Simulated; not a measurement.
**Property card for GaN**

Method: DFT PBE, scalar-relativistic, plane waves, PAW.

Plane waves to 420 eV, a k mesh through Γ of 14×14×14 on the computed 2-atom cell and Gaussian smearing (0.02 eV); no spin polarisation.

The structure is relaxed at this level of theory with its symmetry kept, and needn't be the ground state of this composition.

```cif
data_structure
_symmetry_space_group_name_H-M 'Fm-3m'
_symmetry_Int_Tables_number 225
_cell_length_a 4.2680
_cell_length_b 4.2680
_cell_length_c 4.2680
_cell_angle_alpha 90.000
_cell_angle_beta 90.000
_cell_angle_gamma 90.000
_cell_volume 77.75
loop_
_atom_site_label
_atom_site_type_symbol
_atom_site_symmetry_multiplicity
_atom_site_Wyckoff_symbol
_atom_site_fract_x
_atom_site_fract_y
_atom_site_fract_z
_atom_site_occupancy
Ga1 Ga 4 b 0.50000 0.00000 0.00000 1
N1 N 4 a 0.00000 0.00000 0.00000 1
```

(1) Formation energy from the elements' standard states (uncorrected)?

(2) Kohn–Sham band gap?

(3) Orbital (Löwdin) character of the top 1 eV of the valence band?

(4) Orbital (Löwdin) character of the lowest 1 eV of the conduction band?

(5) Bader charge by site (e)?

Results:

(1) +0.035 eV/atom.

(2) 0.42 eV.

(3) N 2p 90 %.

(4) Ga 4s 78 %, N 2s 9 %, N 2p 8 %.

(5) Ga (1 in the cell) 1.64, N (1 in the cell) -1.64.

It comes from a database structure that was distorted and then relaxed. Kohn–Sham gaps at this level usually fall short of measured ones. Löwdin shares on free-atom orbitals overweight diffuse shells in the empty bands.

Wall times with 2 atoms in the input, where recorded: PBE cell relaxation, 5.1 s; PBE single point, 17 s. They ran on one thread of Intel Xeon Platinum 8488C (Sapphire Rapids). Launch command: `dft run input.yaml --threads 1 --pin off --max-ram 2560MiB --backend cpu --events-out ev --progress --plain --runs-dir out`. This isn't a like-for-like benchmark. The hosts were shared with other jobs. The program was a development build.
